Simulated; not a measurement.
**Equation of state of potassium, omega (AlB2-type)**

Method: DFT, RPBE, plane waves (420 eV) with PAW, scalar-relativistic. (PAW data from PBE, frozen cores regenerated.)

The cell is scaled uniformly from the relaxed one, with fractional coordinates and shape fixed. Energies are extrapolated to zero smearing, pressures are those at the given smearing. Magnetic state: spin not included.

```json
{"V (Å³/atom)": "71.525", "E − E₀ (meV/atom)": "12.7", "P (GPa)": "0.49"}
{"V (Å³/atom)": "74.776", "E − E₀ (meV/atom)": "5.1", "P (GPa)": "0.29"}
{"V (Å³/atom)": "78.027", "E − E₀ (meV/atom)": "1.1", "P (GPa)": "0.13"}
{"V (Å³/atom)": "81.279", "E − E₀ (meV/atom)": "0.0", "P (GPa)": "0.00"}
{"V (Å³/atom)": "84.530", "E − E₀ (meV/atom)": "1.4", "P (GPa)": "-0.11"}
{"V (Å³/atom)": "87.781", "E − E₀ (meV/atom)": "4.8", "P (GPa)": "-0.20"}
{"V (Å³/atom)": "91.032", "E − E₀ (meV/atom)": "9.9", "P (GPa)": "-0.27"}
```

(1) Fit a third-order Birch-Murnaghan equation.

## Answers

(1) V₀ = 80.98 Å³/atom, B₀ = 3.0 GPa, B₀′ = 3.7.

Run times: 7 timed runs behind this (RPBE equation of state; inputs of 3 atoms) took 1.8 to 3.3 s of wall time each (median 1.9 s), on 2 threads (processor not recorded). The program was a development build.
